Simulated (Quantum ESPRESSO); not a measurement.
# SiO (P1) in Quantum ESPRESSO: convergence with density cutoff

Aim: find how far density cutoff must go before the results for SiO settle, at PBE. This setting moves, with any that are tied to it; all else stays.

Everything below comes from runs of Quantum ESPRESSO 7.5. Logs are shortened: lines on timing, memory, paths and dates and some standing lists are left out, and cuts for length are marked.

### 1 The cell of the first run

The typed cell holds 2 atoms: a = 2.807 Å, b = 2.807 Å, c = 2.807 Å, α = 90.00°, β = 90.00°, γ = 90.00°.

The cell was built by a generator and needn't be a form met in nature.

The cell isn't the ideal one: atoms moved at random, drawn with an rms of 0.02 Å.

### 2 With density cutoff 180 Ry

pw.in reads:

```
&CONTROL
  calculation = 'scf'
  prefix = 'pwscf'
  outdir = './tmp'
  pseudo_dir = './pseudo'
  tprnfor = .true.
  tstress = .true.
  disk_io = 'nowf'
/
&SYSTEM
  ibrav = 0
  nat = 2
  ntyp = 2
  ecutwfc = 45
  ecutrho = 180
  nbnd = 10
  occupations = 'smearing'
  smearing = 'mp'
  degauss = 0.00734986
/
&ELECTRONS
  conv_thr = 4d-10
  electron_maxstep = 120
  mixing_beta = 0.5
/
ATOMIC_SPECIES
Si    28.0850 si_pbe_v1.uspp.F.UPF
O     15.9990 o_pbe_v1.2.uspp.F.UPF
CELL_PARAMETERS angstrom
   2.8069700000    0.0000000000    0.0000000000
   0.0000000000    2.8069700000    0.0000000000
   0.0000000000    0.0000000000    2.8069700000
ATOMIC_POSITIONS crystal
Si     0.0014570000    0.0014890000    0.0060780000
O      0.5008980000    0.5037480000    0.5013460000
K_POINTS automatic
9 9 9 0 0 0
```

Potentials or basis: GBRV 1.5 PBE.

Run with:

```bash
$ OMP_NUM_THREADS=1 pw.x -in pw.in > pw.out
```

Run time: 28 s. Hardware: 1 thread of Arm Neoverse V2, shared host; peak memory 0.09 GiB.

What came out:

- Free energy: -568.0144 eV
- Pressure: 0.2 GPa
- Largest force: 0.111 eV/Å
- Band gap on the k mesh: none (metal or under the smearing width)

### 3 With density cutoff 225 Ry

Changes to pw.in since step 2:

```diff
@@ -14,3 +14,3 @@
   ecutwfc = 45
-  ecutrho = 180
+  ecutrho = 225
   nbnd = 10
```

Potentials or basis: GBRV 1.5 PBE.

Run with:

```bash
$ OMP_NUM_THREADS=1 pw.x -in pw.in > pw.out
```

Wall time 28 s (1 thread of Arm Neoverse V2, shared host); peak memory 0.09 GiB.

What came out:

- Free energy: -568.0144 eV
- Pressure: 0.2 GPa
- Largest force: 0.111 eV/Å
- Band gap on the k mesh: none (metal or under the smearing width)

### 4 With density cutoff 270 Ry

Changes to pw.in since step 3:

```diff
@@ -14,3 +14,3 @@
   ecutwfc = 45
-  ecutrho = 225
+  ecutrho = 270
   nbnd = 10
```

Run with:

```bash
$ OMP_NUM_THREADS=1 pw.x -in pw.in > pw.out
```

It took 28 s on 1 thread of Arm Neoverse V2, shared host; peak memory 0.1 GiB.

What came out:

```
Free energy            : -568.0145 eV
Pressure               : 0.2 GPa
Largest force          : 0.111 eV/Å
Band gap on the k mesh : none (metal or under the smearing width)
```

### 5 With density cutoff 315 Ry

Changes to pw.in since step 4:

```diff
@@ -14,3 +14,3 @@
   ecutwfc = 45
-  ecutrho = 270
+  ecutrho = 315
   nbnd = 10
```

Run with:

```bash
$ OMP_NUM_THREADS=1 pw.x -in pw.in > pw.out
```

It took 29 s on 1 thread of Arm Neoverse V2, shared host; peak memory 0.13 GiB.

What came out:

```yaml
Free_energy: -568.0145 eV
Pressure: 0.2 GPa
Largest_force: 0.111 eV/Å
Band_gap_on_the_k_mesh: none (metal or under the smearing width)
```

### 6 With density cutoff 360 Ry

Changes to pw.in since step 5:

```diff
@@ -14,3 +14,3 @@
   ecutwfc = 45
-  ecutrho = 315
+  ecutrho = 360
   nbnd = 10
```

Potentials or basis: GBRV 1.5 PBE.

Run with:

```bash
$ OMP_NUM_THREADS=1 pw.x -in pw.in > pw.out
```

Wall time 29 s (1 thread of Arm Neoverse V2, shared host); peak memory 0.15 GiB.

It converged, with:

- Free energy: -568.0145 eV
- Pressure: 0.2 GPa
- Largest force: 0.111 eV/Å
- Band gap on the k mesh: none (metal or under the smearing width)

### 7 With density cutoff 450 Ry

Changes to pw.in since step 6:

```diff
@@ -14,3 +14,3 @@
   ecutwfc = 45
-  ecutrho = 360
+  ecutrho = 450
   nbnd = 10
```

Run with:

```bash
$ OMP_NUM_THREADS=1 pw.x -in pw.in > pw.out
```

Wall time 30 s (1 thread of Arm Neoverse V2, shared host); peak memory 0.15 GiB.

It converged, with:

- Free energy: -568.0145 eV
- Pressure: 0.2 GPa
- Largest force: 0.111 eV/Å
- Band gap on the k mesh: none (metal or under the smearing width)

### 8 With density cutoff 540 Ry

Changes to pw.in since step 7:

```diff
@@ -14,3 +14,3 @@
   ecutwfc = 45
-  ecutrho = 450
+  ecutrho = 540
   nbnd = 10
```

Run with:

```bash
$ OMP_NUM_THREADS=1 pw.x -in pw.in > pw.out
```

It took 31 s on 1 thread of Arm Neoverse V2, shared host; peak memory 0.18 GiB.

Results (log left out):

* Free energy: -568.0145 eV
* Pressure: 0.2 GPa
* Largest force: 0.111 eV/Å
* Band gap on the k mesh: none (metal or under the smearing width)

### 9 With density cutoff 720 Ry

Changes to pw.in since step 8:

```diff
@@ -14,3 +14,3 @@
   ecutwfc = 45
-  ecutrho = 540
+  ecutrho = 720
   nbnd = 10
```

Potentials or basis: GBRV 1.5 PBE.

Run with:

```bash
$ OMP_NUM_THREADS=1 pw.x -in pw.in > pw.out
```

pw.out:

```text
This program is part of the open-source Quantum ESPRESSO suite
     for quantum simulation of materials; please cite
[... 6 lines left out ...]
     --------------------
     sticks:   dense  smooth     PW     G-vecs:    dense   smooth      PW
     Sum        1609     405    137                48693     6043    1141

     Using Slab Decomposition

     bravais-lattice index     =            0
     lattice parameter (alat)  =       5.3044  a.u.
     unit-cell volume          =     149.2485 (a.u.)^3
     number of atoms/cell      =            2
     number of atomic types    =            2
     number of electrons       =        10.00
     number of Kohn-Sham states=           10
     kinetic-energy cutoff     =      45.0000  Ry
     charge density cutoff     =     720.0000  Ry
     scf convergence threshold =      4.0E-10
     mixing beta               =       0.5000
     number of iterations used =            8  plain     mixing
     Exchange-correlation= SLA  PW   PBE  PBE
                           (   1   4   3   4   0   0   0)

     celldm(1)=   5.304405  celldm(2)=   0.000000  celldm(3)=   0.000000
     celldm(4)=   0.000000  celldm(5)=   0.000000  celldm(6)=   0.000000

     crystal axes: (cart. coord. in units of alat)
               a(1) = (   1.000000   0.000000   0.000000 )
               a(2) = (   0.000000   1.000000   0.000000 )
               a(3) = (   0.000000   0.000000   1.000000 )

     reciprocal axes: (cart. coord. in units 2 pi/alat)
               b(1) = (  1.000000  0.000000  0.000000 )
               b(2) = (  0.000000  1.000000  0.000000 )
               b(3) = (  0.000000  0.000000  1.000000 )

     PseudoPot. # 1 for Si read from file:
     si_pbe_v1.uspp.F.UPF
     Pseudo is Ultrasoft + core correction, Zval =  4.0
     Generated by new atomic code, or converted to UPF format
     Using radial grid of  899 points,  6 beta functions with:
                l(1) =   0
                l(2) =   0
                l(3) =   1
                l(4) =   1
                l(5) =   2
                l(6) =   2
     Q(r) pseudized with  8 coefficients,  rinner =    0.900   0.900   0.900
                                                       0.900   0.900

     PseudoPot. # 2 for O  read from file:
     o_pbe_v1.2.uspp.F.UPF
     Pseudo is Ultrasoft + core correction, Zval =  6.0
     Generated by new atomic code, or converted to UPF format
     Using radial grid of  737 points,  5 beta functions with:
                l(1) =   0
                l(2) =   0
                l(3) =   1
                l(4) =   1
                l(5) =   2
     Q(r) pseudized with  8 coefficients,  rinner =    0.900   0.900   0.900
                                                       0.900   0.900

     atomic species   valence    mass     pseudopotential
     Si                4.00    28.08500     Si( 1.00)
     O                 6.00    15.99900     O ( 1.00)

     No symmetry found

   Cartesian axes

     site n.     atom                  positions (alat units)
         1        Si     tau(   1) = (   0.0014570   0.0014890   0.0060780  )
         2        O      tau(   2) = (   0.5008980   0.5037480   0.5013460  )

     number of k points=   365  Methfessel-Paxton smearing, width (Ry)=  0.0073

     Number of k-points >= 100: set verbosity='high' to print them.

     Dense  grid:    48693 G-vectors     FFT dimensions: (  45,  45,  45)

     Smooth grid:     6043 G-vectors     FFT dimensions: (  24,  24,  24)

     Initial potential from superposition of free atoms

     starting charge       9.9993, renormalised to      10.0000
     Starting wfcs are    8 randomized atomic wfcs +    2 random wfcs

     Self-consistent Calculation

     iteration #  1     ecut=    45.00 Ry     beta= 0.50
     Davidson diagonalization with overlap
     ethr =  1.00E-02,  avg # of iterations =  4.1

     total energy              =     -41.58096439 Ry
     estimated scf accuracy    <       0.39837288 Ry

     iteration #  2     ecut=    45.00 Ry     beta= 0.50
     Davidson diagonalization with overlap
     ethr =  3.98E-03,  avg # of iterations =  2.0

     total energy              =     -41.65331659 Ry
     estimated scf accuracy    <       0.54873364 Ry

     iteration #  3     ecut=    45.00 Ry     beta= 0.50
     Davidson diagonalization with overlap
     ethr =  3.98E-03,  avg # of iterations =  1.0

     total energy              =     -41.74622633 Ry
     estimated scf accuracy    <       0.00522582 Ry

     iteration #  4     ecut=    45.00 Ry     beta= 0.50
     Davidson diagonalization with overlap
     ethr =  5.23E-05,  avg # of iterations =  3.7
     Minimization algorithm failed to find Fermi energy: reverting to bisection
     Possible cause: smearing is larger than the electronic band-gap.

     total energy              =     -41.74677646 Ry
     estimated scf accuracy    <       0.01087486 Ry

     iteration #  5     ecut=    45.00 Ry     beta= 0.50
     Davidson diagonalization with overlap
     ethr =  5.23E-05,  avg # of iterations =  1.3

     total energy              =     -41.74830653 Ry
     estimated scf accuracy    <       0.00004061 Ry

     iteration #  6     ecut=    45.00 Ry     beta= 0.50
     Davidson diagonalization with overlap
     ethr =  4.06E-07,  avg # of iterations =  4.9

     total energy              =     -41.74827623 Ry
     estimated scf accuracy    <       0.00015242 Ry

     iteration #  7     ecut=    45.00 Ry     beta= 0.50
     Davidson diagonalization with overlap
     ethr =  4.06E-07,  avg # of iterations =  1.9

     total energy              =     -41.74829277 Ry
     estimated scf accuracy    <       0.00000267 Ry

     iteration #  8     ecut=    45.00 Ry     beta= 0.50
     Davidson diagonalization with overlap
     ethr =  2.67E-08,  avg # of iterations =  1.6

     total energy              =     -41.74829329 Ry
     estimated scf accuracy    <       0.00000005 Ry

     iteration #  9     ecut=    45.00 Ry     beta= 0.50
     Davidson diagonalization with overlap
     ethr =  4.88E-10,  avg # of iterations =  2.8

     End of self-consistent calculation

     Number of k-points >= 100: set verbosity='high' to print the bands.

     the Fermi energy is     9.5126 ev

!    total energy              =     -41.74829331 Ry
     estimated scf accuracy    <          3.1E-10 Ry
     smearing contrib. (-TS)   =      -0.00005770 Ry
     internal energy E=F+TS    =     -41.74823561 Ry

     The total energy is F=E-TS. E is the sum of the following terms:
     one-electron contribution =      -4.37516495 Ry
     hartree contribution      =       9.12872655 Ry
     xc contribution           =     -11.43101808 Ry
     ewald contribution        =     -35.07077913 Ry

     convergence has been achieved in   9 iterations

     Forces acting on atoms (cartesian axes, Ry/au):

     atom    1 type  1   force =     0.00045851   -0.00185325    0.00388013
     atom    2 type  2   force =    -0.00045851    0.00185325   -0.00388013

     Total force =     0.006116     Total SCF correction =     0.000001

     Computing stress (Cartesian axis) and pressure

          total   stress  (Ry/bohr**3)                   (kbar)     P=        2.25
   0.00001507   0.00000007  -0.00000014            2.22        0.01       -0.02
   0.00000007   0.00001521   0.00000058            0.01        2.24        0.09
  -0.00000014   0.00000058   0.00001569           -0.02        0.09        2.31

=------------------------------------------------------------------------------=
   JOB DONE.
=------------------------------------------------------------------------------=
```

Wall time 33 s (1 thread of Arm Neoverse V2, shared host); peak memory 0.24 GiB.

Results:

| Item | Value |
| --- | --- |
| Free energy | -568.0145 eV |
| Pressure | 0.2 GPa |
| Largest force | 0.111 eV/Å |
| Band gap on the k mesh | none (metal or under the smearing width) |

### 10 Summary

| density cutoff | energy less the tightest run, at zero smearing (meV/atom) | SCF cycles | CPU time (s) | peak memory (GiB) |
| --- | --- | --- | --- | --- |
| 180 Ry | 0.02 | 9 | 28 | 0.09 |
| 225 Ry | 0.04 | 9 | 28 | 0.09 |
| 270 Ry | -0.01 | 9 | 28 | 0.1 |
| 315 Ry | -0.03 | 9 | 29 | 0.13 |
| 360 Ry | -0.02 | 9 | 29 | 0.15 |
| 450 Ry | -0.02 | 9 | 30 | 0.15 |
| 540 Ry | 0.00 | 9 | 31 | 0.18 |
| 720 Ry | 0.00 | 9 | 33 | 0.24 |

Against the tightest run, the energy stays within 1 meV/atom from 180 Ry on. The tightest run that finished is the yardstick and may itself not be fully converged.
